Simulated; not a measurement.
Level of theory: DFT PBE, scalar-relativistic, plane waves, PAW. Cutoff 420 eV, Γ-centred meshes of about 0.25 Å⁻¹ or finer for metals and 0.3 Å⁻¹ for insulators (2π included), Gaussian smearing. No spin polarisation.

All energies are static (0 K, no zero-point motion).

Compare these two cells of MgBeS3, each relaxed at this level.

A.

```
CELL_PARAMETERS angstrom
4.30417 -1.83466 0.00000
4.30417 1.83466 0.00000
-3.43190 0.00000 5.88238
ATOMIC_POSITIONS crystal
Mg 0.60100 0.60100 0.56881
Be 0.12028 0.12028 0.00244
S 0.93312 0.93312 0.66124
S 0.03951 0.03951 0.24875
S 0.75973 0.75973 0.02876
```

B.

```
CELL_PARAMETERS angstrom
3.74591 0.00000 0.00000
-1.87296 3.24406 0.00000
0.00000 0.00000 7.45882
ATOMIC_POSITIONS crystal
Mg 0.00000 0.00000 0.20897
Be 0.66667 0.33333 0.64499
S 0.66667 0.33333 0.37918
S 0.33333 0.66667 0.02011
S 0.33333 0.66667 0.73675
```

Question: Which would you expect to be lower, and how large is the difference?

Answer: B is lower, by 15 meV/atom. A has space group Cm (No. 8), 18.6 Å³/atom and a gap of 1.28 eV on its mesh; B has space group P3m1 (No. 156), 18.1 Å³/atom and a gap of 1.44 eV. Counting S atoms around Be and Mg (those within 1.25 times the shortest such distance or 1.15 times the sum of covalent radii, 1.27 where that leaves under three; a plus sign parts nearer from farther groups), A has Mg 6, Be 4 and B has Mg 6, Be 1+3. A and B both hold S–S pairs. In A, Mg has 6 S at 2.60–2.71 Å; Be is surrounded by 4 S at 2.05–2.15 Å; S on its first site has 1 Be at 2.05 Å and 3 Mg at 2.60 Å; 2 more sites not described. In B, around Mg lie 6 S at 2.51–2.58 Å; Be has 1 S at 1.98 Å and 3 S at 2.27 Å; around S on its first site lie 1 Be at 1.98 Å and 3 Mg at 2.51 Å; 2 more sites not described. Both come from trial cells of a structure search.

Kohn–Sham gaps at this level usually fall short of measured ones. With atoms moved at random, A and B came back.

Wall-clock times, where recorded: PBE cell relaxation (2 runs, 5 atoms), 38 to 53 s each on one thread; PBE phonon run, 5.1 min on 3 threads. They ran on Intel Xeon Platinum 8488C (Sapphire Rapids). Launch command of the longest: `dft run input.yaml --threads 3 --pin off --max-ram 7680MiB --backend cpu --events-out ev --progress --plain --runs-dir out`. This isn't a like-for-like benchmark. The hosts were shared, so the times are rough. The program was a development build.
